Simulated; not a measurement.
A field-response calculation (clamped ions) of rocksalt MgTe with a PAW code, at the level r2SCAN. The geometry is the r2SCAN minimum.

Input (YAML):
```yaml
crystal:
  lattice:
    - [0.0, 2.9754044234, 2.9754044234]
    - [2.9754044234, 0.0, 2.9754044234]
    - [2.9754044234, 2.9754044234, 0.0]
  atoms:
    - { symbol: Mg, position: [0.0, 0.0, 0.0] }
    - { symbol: Te, position: [0.5, 0.5, 0.5] }
kpoints:
  mp_grid: { grid: [6, 6, 6] }
hamiltonian:
  xc: r2scan
scf:
  occupations: { method: fixed }
dielectric: {}
```

Command: `dft run input.yaml --threads 2 --pin off --max-ram 2211MiB --backend cpu --events-out ev --progress --plain --runs-dir out`.

Problem. What wall time did it need on 2 threads of Arm Neoverse V2 (shared host), and how much host memory at the peak?

Solution. About 33 s, with a peak of 0.79 GiB.

Abridged output:
```
Functional definition: r2SCAN
Crystal: 2 atoms, lattice volume = 52.683 Å³
Basis set: ecut = 500 eV, 1363 PW (Γ)
Bands: 17, of which v1, the nominal top of the filled ones, is band 13 counted from 1 (12 counted from 0)
Symmetry: 48 space group operations
k-points: 30 of 216 (irreducible under 8 space group operations, time reversal used)
SCF iter   1: HF=-8923.166368 eV  Δρ=5.34e-3  dr2=7.08e-3
preconditioner: auto → none  [insulator: Δε(μ)=0.920 eV  ℏωp=14.5 eV]
SCF iter   2: HF=-8923.201386 eV  Δρ=2.14e-3  dr2=2.48e-3
SCF iter   3: HF=-8923.201990 eV  Δρ=5.86e-4  dr2=2.29e-4
SCF iter   4: HF=-8923.201927 eV  Δρ=1.85e-4  dr2=9.00e-6
SCF iter   5: HF=-8923.201933 eV  Δρ=3.29e-5  dr2=4.13e-7
SCF iter   6: HF=-8923.201935 eV  Δρ=4.49e-6  dr2=2.01e-8
SCF iter   7: HF=-8923.201935 eV  Δρ=5.28e-7  dr2=2.54e-10
SCF iter   8: HF=-8923.201935 eV  Δρ=5.43e-8  dr2=3.09e-12
SCF 1 converged in 8 iterations: F = -8923.201935 eV  dr2 = 3.09e-12
SCF 1 converged in 4 iterations: F = -8923.207051 eV  dr2 = 2.80e-9
SCF converged after 8 iterations
Free energy (F): -8923.201935 eV
Fermi energy:    7.466510 eV
--- Per-component energies (eV) ---
  E_band       = -627.822276
  E_kinetic    = 256.800688
  E_local      = -2794.105688
  E_nonlocal   = -214.153711
  E_hartree    = 1351.872454
  E_xc         = -143.018552
  E_vxc        = -151.697846
  E_paw        = -4984.154337
  E_vpaw       = -437.634918
  E_vtau       = 9.224257
  E_ewald      = -2396.701400
  E_core_change = 0.258647
--- Band table (eV; the first three rows and the last of 30) ---
  k-point 0: bands = […, -28.9323, -28.9323, -4.3155, 7.4665, 7.4665, 7.4665, 10.5352, 14.0021, 14.0021, 14.0021]
  k-point 1: bands = […, -28.9318, -28.9318, -4.0788, 5.7312, 7.3085, 7.3085, 11.5590, 14.0071, 14.0071, 14.0439]
  k-point 2: bands = […, -28.9309, -28.9309, -3.5010, 3.5429, 7.0406, 7.0406, 11.4545, 12.8552, 12.8552, 14.7336]
  k-point 29: bands = […, -28.9300, -28.9289, -2.7350, 3.7161, 4.7871, 4.9396, 10.2600, 12.7718, 14.5816, 16.4515]
--- Dielectric response (ions clamped): 3 representative field directions + reference, inside a basis on a mesh of 216 k-points ---
  ε∞ (high-frequency dielectric tensor):
        7.502005     0.000000     0.000000
        0.000000     7.502005     0.000000
        0.000000     0.000000     7.502005
  Born effective charges Z* (e; rows j = field, columns β = displacement):
    site 0:
         2.66997    0.00000    0.00000
         0.00000    2.66997    0.00000
         0.00000    0.00000    2.66997
    site 1:
        -2.66997    0.00000    0.00000
         0.00000   -2.66997    0.00000
         0.00000    0.00000   -2.66997
  ε∞ is read to err by 2.2e-2, Z* by 1.7e-2 e
```

The rows of the band table are 0: (0, 0, 0) = Γ, 1: (0, 0, 1/6), 2: (0, 0, 1/3), 29: (-1/2, 1/6, -1/3).

The electronic dielectric tensor ε∞ is 7.50 in all directions. Born charges, averaged over directions: Mg +2.67, Te -2.67 e.

(Calculated; spin-unpolarised; the phase may be known or hypothetical.)

No spin-orbit coupling is included; it can move band edges with weight on the heavy atoms by tenths of an eV.
